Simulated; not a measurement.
# SiTe2: how the settings move a single-point run

Question: which choices in the input matter for SiTe2? The cell is built on a prototype (CdCl2 type) and needn't be the phase found in nature.

Method: reference: DFT, PBE, plane waves, PAW.

2 further runs of the same task are left out: 2 that didn't finish.

## (1) The structure to begin with

Symmetry: R-3m, No. 166, trigonal system. Conventional cell: a = 3.775 Å, b = 3.775 Å, c = 20.638 Å, α = 90.00°, β = 90.00°, γ = 120.00°. Si (site symmetry -3m) has 6 Te at 2.71 Å as nearest neighbours. Te (site symmetry 3m) has 3 Si at 2.71 Å as nearest neighbours.

As a file:

```cif
data_structure
_symmetry_space_group_name_H-M 'P 1'
_symmetry_Int_Tables_number 1
_cell_length_a 7.2163
_cell_length_b 7.2163
_cell_length_c 7.2163
_cell_angle_alpha 30.329
_cell_angle_beta 30.329
_cell_angle_gamma 30.329
_cell_volume 84.92
loop_
_atom_site_label
_atom_site_type_symbol
_atom_site_fract_x
_atom_site_fract_y
_atom_site_fract_z
_atom_site_occupancy
Si1 Si 0.00000 0.00000 0.00000 1
Te1 Te 0.25520 0.25520 0.25520 1
Te2 Te 0.74480 0.74480 0.74480 1
```

## (2) Baseline

Input file input.yaml:

```yaml
crystal:
  lattice:
    - [1.8876949122, 1.0898611658, 6.8791868388]
    - [-1.8876949122, 1.0898611658, 6.8791868388]
    - [0.0, -2.1797223313, 6.8791868388]
  atoms:
    - { symbol: Si, position: [0.0, 0.0, 0.0] }
    - { symbol: Te, position: [0.2551965242, 0.2551965242, 0.2551965242] }
    - { symbol: Te, position: [0.7448034758, 0.7448034758, 0.7448034758] }
kpoints:
  mp_grid: { grid: [6, 6, 6] }
hamiltonian:
  xc: pbe
scf:
  occupations: { method: fermi_dirac, width: 0.02 }
  n_extra_bands: 4
output:
  forces: true
  stress: true
  eigenvalues: true
```

Launch:

```sh
dft run input.yaml --threads 4 --pin off --max-ram 3686MiB --backend cpu --events-out ev --progress --plain --runs-dir out
```

## (3) Changed: occupations.method methfessel_paxton, occupations.width 0.5

Changes to input.yaml since step 2:

```diff
@@ -14,3 +14,3 @@
 scf:
-  occupations: { method: fermi_dirac, width: 0.02 }
+  occupations: { method: methfessel_paxton, width: 0.5 }
   n_extra_bands: 4
```

## (4) A further run, with the input changed

Changes to input.yaml since step 2:

```diff
@@ -16,2 +16,3 @@
   n_extra_bands: 4
+  max_iter: 65
 output:
@@ -20 +21,4 @@
   eigenvalues: true
+magnetization:
+  spin_polarized: true
+  initial_magnetization: 0.5
```

## (6) Variant: occupations.method cold, occupations.width 0.5

Changes to input.yaml since step 2:

```diff
@@ -14,3 +14,3 @@
 scf:
-  occupations: { method: fermi_dirac, width: 0.02 }
+  occupations: { method: cold, width: 0.5 }
   n_extra_bands: 4
```

## (7) Changing settings: mp_grid.grid [2, 2, 2]

Changes to input.yaml since step 2:

```diff
@@ -10,3 +10,3 @@
 kpoints:
-  mp_grid: { grid: [6, 6, 6] }
+  mp_grid: { grid: [2, 2, 2] }
 hamiltonian:
```

## (8) Changing settings: dr2_threshold 1.0e-12

Changes to input.yaml since step 2:

```diff
@@ -16,2 +16,4 @@
   n_extra_bands: 4
+  convergence: { dr2_threshold: 1.0e-12 }
+  max_iter: 85
 output:
```

## (9) Changed: ecutrho_ratio 12

Changes to input.yaml since step 2:

```diff
@@ -16,2 +16,3 @@
   n_extra_bands: 4
+  max_iter: 58
 output:
@@ -20 +21,3 @@
   eigenvalues: true
+basis:
+  ecutrho_ratio: 12
```

(Steps that only read results are left out.)

Before running it: what results should come out? Wanted: for each run, ending; energy change; pressure; gap; force.

The runs gave:

```
                                                           run     ending        energy change  pressure (GPa)  gap (eV)  force (eV/Å)  cycles    time
                                                     reference  converged                    0             1.4      0.00          0.15       6   1.6 s
1: occupations.method methfessel_paxton, occupations.width 0.5  converged  -0.5 meV/atom (σ→0)             1.4      0.00          0.14       6   1.6 s
             2: spin_polarized true, initial_magnetization 0.5  converged         0.0 meV/atom             1.4      0.00          0.15      15   4.5 s
             3: occupations.method cold, occupations.width 0.5  converged  -0.5 meV/atom (σ→0)             1.3      0.00          0.21       6   1.6 s
                                     4: mp_grid.grid [2, 2, 2]  converged      +758.0 meV/atom             6.7      0.00          0.91       8  0.64 s
                                      5: dr2_threshold 1.0e-12  converged         0.0 meV/atom             1.4      0.00          0.15      10     2 s
                                           6: ecutrho_ratio 12  converged         0.0 meV/atom             1.4      0.00          0.15       6     2 s
```

Residual by cycle in the longest SCF loop of each run; runs are numbered as in the table. The quantity is the density residual dr2, in eV.

```
cycle  reference    run 1    run 2   run 3   run 4    run 5    run 6
    1    0.00808  0.00638    0.527   0.006   0.123  0.00808  0.00806
    2     4.5e-4   3.5e-4    0.332  2.4e-4  0.0732   4.5e-4   4.5e-4
    4     9.7e-6   6.1e-6   0.0113  4.3e-6  0.0136   9.7e-6   9.3e-6
    5     1.6e-6   1.9e-6  0.00811  9.2e-7  2.7e-4   1.6e-6   1.6e-6
    6     4.2e-8   3.3e-8  0.00166  2.8e-8  2.5e-5   4.2e-8   4.3e-8
    7          -        -   3.6e-4       -  9.1e-7   1.3e-9        -
    9          -        -   5.3e-5       -       -  1.1e-12        -
   10          -        -   1.1e-5       -       -  2.0e-14        -
   11          -        -   3.8e-6       -       -        -        -
   12          -        -   8.8e-7       -       -        -        -
   14          -        -   6.6e-9       -       -        -        -
   15          -        -  3.6e-10       -       -        -        -
```

What this shows: Semilocal functionals close small gaps, so the missing gap need not be the real solid's. Of the variants the dearest is «spin_polarized true, initial_magnetization 0.5» (4.5 s), the cheapest «mp_grid.grid [2, 2, 2]» (0.64 s), on a shared host.

Timing: 7 timed runs behind this (inputs of 3 atoms) took 0.64 to 4.5 s of wall time each (median 1.6 s), on 4 threads of Arm Neoverse N1. Among them: PBE single point, 1.6 s. The machines were shared, and the program was a development build.
